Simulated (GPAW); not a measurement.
A calculation with GPAW 26.7.0 of TiSe (ASE script, structure typed inline):

run.py

```python
from ase import Atoms
from ase.dft.bandgap import bandgap
from ase.io import write
from ase.units import Bohr, GPa
from gpaw import GPAW, PW
from gpaw.elf import elf_from_dft_calculation

atoms = Atoms(['Ti', 'Se'],
              cell=[[3.20359, 0.0, 0.0],
                    [0.0, 3.20359, 0.0],
                    [0.0, 0.0, 3.20359]],
              scaled_positions=[[0.0, 0.0, 0.0],
                                [0.5, 0.5, 0.5]],
              pbc=True)

calc = GPAW(mode=PW(600),
            xc='PBE',
            kpts={'size': (8, 8, 8), 'gamma': True},
            occupations={'name': 'fermi-dirac', 'width': 0.05},
            nbands=19,
            convergence={'density': 1e-05, 'energy': 1e-05},
            maxiter=150,
            txt='gpaw.txt')
atoms.calc = calc
energy = atoms.get_potential_energy()
forces = atoms.get_forces()
stress = atoms.get_stress()
calc.write('gs.gpw')
write('result.traj', atoms)
print(f'Energy: {energy:.6f} eV')
print('Forces (eV/A):')
print(forces.round(4))
print('Stress (GPa):', (stress / GPa).round(3))
print('Fermi level:', round(calc.get_fermi_level(), 4), 'eV')
print(f'Gap: {bandgap(calc)[0]:.4f} eV, direct: {bandgap(calc, direct=True)[0]:.4f} eV')

# fields on the real-space grid
write('density.cube', atoms, data=calc.get_pseudo_density() * Bohr**3)
write('potential.cube', atoms, data=calc.get_electrostatic_potential())
write('elf.cube', atoms, data=elf_from_dft_calculation(calc).data)
```

Potentials or basis: GPAW PAW data sets (gpaw-data 1.2.1), pw.

The run is started by

```console
$ OMP_NUM_THREADS=1 python run.py
```

The cell was built by a generator and needn't be a form met in nature.

**Question.** Write the same calculation in another form: native input, structure from a P1 CIF.

**Answer.** As run:

The input run.py:

```python
from ase.io import read
from gpaw import PW
from gpaw.dft import DFT

atoms = read('TiSe.cif')

dft = DFT(atoms,
          mode=PW(600),
          xc='PBE',
          kpts={'size': (8, 8, 8), 'gamma': True},
          occupations={'name': 'fermi-dirac', 'width': 0.05},
          nbands=19,
          convergence={'density': 1e-05, 'energy': 1e-05},
          maxiter=150,
          txt='gpaw.txt')
print(f'Energy: {dft.calculate_energy():.6f} eV')
print('Forces (eV/A):')
print(dft.calculate_forces().round(4))
print('Stress (eV/A^3):', dft.calculate_stress().round(6))
dft.write_gpw_file('gs.gpw')
```

TiSe.cif

```cif
data_TiSe
_cell_length_a 3.20359000
_cell_length_b 3.20359000
_cell_length_c 3.20359000
_cell_angle_alpha 90.00000000
_cell_angle_beta 90.00000000
_cell_angle_gamma 90.00000000
_space_group_name_H-M_alt 'P1'
_space_group_name_Hall 'P 1'
_space_group_IT_number 1
loop_
_space_group_symop_operation_xyz
'x,y,z'
loop_
_atom_site_label
_atom_site_type_symbol
_atom_site_symmetry_multiplicity
_atom_site_Wyckoff_symbol
_atom_site_fract_x
_atom_site_fract_y
_atom_site_fract_z
_atom_site_occupancy
Ti1 Ti 1 a 0.0000000000 0.0000000000 0.0000000000 1
Se1 Se 1 a 0.5000000000 0.5000000000 0.5000000000 1
```

Potentials or basis: GPAW PAW data sets (gpaw-data 1.2.1), pw.

Command:

```sh
$ OMP_NUM_THREADS=1 python run.py
```

Both were run:

|  | ASE script, structure typed inline | native input, structure from a P1 CIF |
| --- | --- | --- |
| Pressure | -0.2 GPa | -0.2 GPa |
| Band gap on the k mesh | none (metal or under the smearing width) | none (metal or under the smearing width) |

Keys that steer only the numerical path or the files written may differ.

Of two timed runs behind this (PBE single point; inputs of 2 atoms), the shorter took 9.8 s of wall time and the longer 9.9 s, on one thread of Arm Neoverse V2. The hosts were shared, so the times are rough.
